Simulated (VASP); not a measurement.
A run of VASP 6.6.1 is set up as follows.

INCAR

```
SYSTEM = TaN
ALGO = Fast ; EDIFF = 1E-7
ENCUT = 520 ; GGA = PE
ISIF = 2 ; ISMEAR = -1
LASPH = .TRUE. ; LCHARG = .TRUE.
LELF = .TRUE. ; LREAL = .FALSE.
LVHAR = .TRUE. ; LWAVE = .FALSE.
NBANDS = 15 ; NELM = 100
PREC = Accurate ; SIGMA = 0.05
```

KPOINTS

```
k-points
0
G
  9 9 9
  0 0 0
```

Contents of POSCAR:

```
TaN
1.0
    0.0000000000      2.5400021304      2.5400021304
    2.5400021304      0.0000000000      2.5400021304
    2.5400021304      2.5400021304      0.0000000000
Ta N
1 1
Direct
    0.0000000000      0.0000000000      0.0000000000
    0.2500000000      0.2500000000      0.2500000000
```

Potentials or basis: VASP PAW PBE potentials, release 64 (Ta_pv, N).

Run with:

```sh
$ cat potpaw_PBE.64/Ta_pv/POTCAR potpaw_PBE.64/N/POTCAR > POTCAR
$ mpirun -np 1 vasp_std > vasp.out
```

Estimate the band gap on the k mesh.

none (metal or under the smearing width).

What does it give for the pressure?

-31.7 GPa.

Caveat: the pressure on the cell as given is tens of GPa. The run has no spin-orbit coupling, so splittings on Ta are missing.

Time and hardware: the PBE single point behind this (2 atoms in its input) took 16 s on one MPI rank of Intel Xeon Platinum 8488C (Sapphire Rapids). The host was shared, so the time is rough.
